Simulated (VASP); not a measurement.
Crystal: NaHg.

```
Na Hg
1.0
     3.94287    0.00000    0.00000
     0.00000    3.94287    0.00000
     0.00000    0.00000    3.61264
Na Hg
1 1
Direct
  0.00000 0.00000 0.00000
  0.50000 0.50000 0.00000
```

The cell was built by a generator and needn't be a form met in nature.

- Program: VASP 6.6.1
- Task: relaxation of cell and atoms
- Functional: PBE
- Potentials or basis: VASP PAW PBE potentials, release 54 (Na, Hg)
- Cutoff: 600 eV
- k mesh: 7 × 7 × 7
- Occupations: fermi-dirac, width 0.05 eV
- Spin: no spin polarisation

At the start: pressure 4.3 GPa; volume 28.08 Å³/atom.

Q: How do energy, volume and symmetry change on relaxing?

A: Over 11 steps the energy falls by 163.0 meV/atom and the volume is 30.47 Å³/atom (+8.5 %); space group P4/mmm (No. 123, to 0.05 Å).

Step by step:
| step | energy change (eV) | largest force (eV/Å) | pressure (GPa) | volume (Å³) |
| --- | --- | --- | --- | --- |
| 1 | 0.0000 | 0.0000 | 4.27 | 56.16 |
| 2 | -0.2276 | 0.0000 | 0.89 | 62.33 |
| 3 | -0.2771 | 0.0000 | -0.19 | 65.99 |
| 4 | -0.2633 | 0.0000 | -1.37 | 73.45 |
| 5 | -0.2864 | 0.0000 | -0.81 | 69.01 |
| 6 | -0.2865 | 0.0000 | -0.72 | 68.54 |
| 7 | -0.3003 | 0.0000 | -0.64 | 67.03 |
| 8 | -0.3187 | 0.0000 | -0.40 | 64.16 |
| 9 | -0.3206 | 0.0000 | 0.31 | 58.44 |
| 10 | -0.3258 | 0.0000 | -0.11 | 61.34 |
| 11 | -0.3259 | 0.0000 | -0.03 | 60.95 |

Final structure:
```cif
data_structure
_symmetry_space_group_name_H-M 'P 1'
_symmetry_Int_Tables_number 1
_cell_length_a 4.4343
_cell_length_b 4.4343
_cell_length_c 3.0997
_cell_angle_alpha 90.000
_cell_angle_beta 90.000
_cell_angle_gamma 90.000
_cell_volume 60.95
loop_
_atom_site_label
_atom_site_type_symbol
_atom_site_fract_x
_atom_site_fract_y
_atom_site_fract_z
_atom_site_occupancy
Na1 Na 0.00000 0.00000 0.00000 1
Hg1 Hg 0.50000 0.50000 0.00000 1
```

Timing: the PBE cell relaxation behind this (2 atoms in its input) needed 2 min of wall time on one MPI rank of Intel Xeon Platinum 8375C (Ice Lake). Launch command: `mpirun -np 1 vasp_std > vasp.out`. The host was shared with other jobs.
